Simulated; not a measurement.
Put AgP₂ in P-3m1 (No. 164): Ag on 1b; P on 2d. Recipe of this trial structure of AgP₂: close-packed anion layers stacked AB, with sites between them filled layer by layer (elements of the layers in order: P P).

Level of theory: DFT PBE+D3(BJ), scalar-relativistic, plane waves, PAW. Cutoff 420 eV, Γ-centred mesh, Gaussian smearing, no spin polarisation.

Energies over the elements count from the elements' standard structures at the same level, with no fitted energy shifts. The references include black phosphorus.

Problem. Predict the relaxed structure.

Solution.

Space group P-3m1 (No. 164). a = 3.292 Å, b = 3.292 Å, c = 5.122 Å, α = 90.00°, β = 90.00°, γ = 120.00°
```csv
atom,site,symmetry,x,y,z
Ag,1b,-3m.,0.0000,0.0000,0.5000
P,2d,3m.,0.3333,0.6667,0.8738
```

Around Ag lie 6 P at 2.70 Å; around P lie 3 P at 2.30 Å and 3 Ag at 2.70 Å. Another local minimum with the same sites may exist.

Problem. Where does its energy lie, and is it a metal?

Solution. The formation energy is +0.09 eV/atom and the gap on the 18×18×10 mesh of the 3-atom cell is 0 eV (a metal). A positive value: parting into the elements would lower its energy.

The last run used Gaussian smearing of 0.10 eV. The cell is a metal run without spin; a magnetic state may lie lower. A later test with randomly moved atoms ended 2 meV/atom lower, in C2/m at a loose tolerance, which is no clear verdict on its stability.

Wall time of the runs with 3 atoms in the input, where recorded: PBE+D3(BJ) single point, 1.9 s; PBE+D3(BJ) cell relaxation (2 runs), 18 to 66 s each. They ran on one thread of Arm Neoverse V2. The times give a sense of scale, and aren't a controlled comparison. The hosts were shared with other jobs. The program was a development build.
